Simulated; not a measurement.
**¹⁷O NMR of the central transition in MgH12SO9**

Cell: a diffraction structure from the COD, ions relaxed with PBE at fixed cell.

```cif
data_MgH12SO9
_symmetry_space_group_name_H-M 'R3:H'
_symmetry_Int_Tables_number 146
_cell_length_a 8.8027
_cell_length_b 8.8027
_cell_length_c 9.0552
_cell_angle_alpha 90.000
_cell_angle_beta 90.000
_cell_angle_gamma 120.000
loop_
_atom_site_label
_atom_site_type_symbol
_atom_site_symmetry_multiplicity
_atom_site_Wyckoff_symbol
_atom_site_fract_x
_atom_site_fract_y
_atom_site_fract_z
Mg Mg 3 a 0.0000 0.0000 0.0026
H2 H 9 b 0.2668 0.3477 0.5450
H5 H 9 b 0.9763 0.8182 0.7501
H8 H 9 b 0.5550 0.5202 0.4958
H11 H 9 b 0.7642 0.6375 0.4998
S S 3 a 0.0000 0.0000 0.4967
O15 O 9 b 0.1801 0.1291 0.5694
O18 O 9 b 0.3356 0.4763 0.5237
O21 O 9 b 0.6646 0.5313 0.4558
```

One atom of each set is listed; the run and its k-mesh use a cell of 23 atoms with edges of 5.91, 5.91, 5.91 Å.

Computed with an electronic-structure code: DFT, r2SCAN, plane waves and PAW, scalar-relativistic, 500 eV cutoff, Γ-centred 4×4×4 k-points, Fermi–Dirac smearing 0.02 eV.

¹⁷O has I = 5/2 and Q = -25.58 mb (Pyykkö 2018); at 16.4 T its Larmor frequency is ν₀ = 94.7 MHz. Only the quadrupole interaction is simulated: positions count from each site's isotropic chemical shift, and shift anisotropy, dipolar and J coupling are left out.

Problem. What does the ¹⁷O spectrum (static powder) show for each site?

Solution. 

| site | first shell | C_Q (MHz) | η | P_Q (MHz) | δ_QIS (ppm) | breadth (kHz) |
| --- | --- | --- | --- | --- | --- | --- |
| O15 | 1 S at 1.56 Å; also 3 H at 1.65–1.73 Å | -7.99 | 0.05 | 7.99 | -42.7 | 22.1 |
| O18 | 2 H at 1.00–1.01 Å, 1 Mg at 2.14 Å; also 1 H at 1.79 Å | 7.30 | 0.77 | 7.99 | -42.7 | 29.9 |
| O21 | 2 H at 0.99 Å, 1 Mg at 2.06 Å | 8.89 | 0.69 | 9.56 | -61.2 | 42.4 |

δ_QIS = −(ν_Q²/30ν₀²)[I(I+1) − 3/4](1 + η²/3) × 10⁶ ppm with ν_Q = 3|C_Q|/[2I(2I−1)]; it falls as 1/B₀² in ppm, and the breadth as 1/B₀ in kHz.

At O15 V_zz points along its bond to S (within 2°). At O21 V_zz stands upright on the plane through its three neighbours (within 5°).

The largest force is 0.7 eV/Å, so the atoms aren't at the calculated equilibrium and relaxing them would move these values.

Cost: the run behind this (23 atoms in its input) took 32 s (wall time) on one thread of Intel Xeon 6975P-C (Granite Rapids). Launch command: `dft run input.yaml --threads 1 --pin off --max-ram 2560MiB --backend cpu --events-out ev --progress --plain --runs-dir out`. The host was shared with other jobs. The program was a development build.
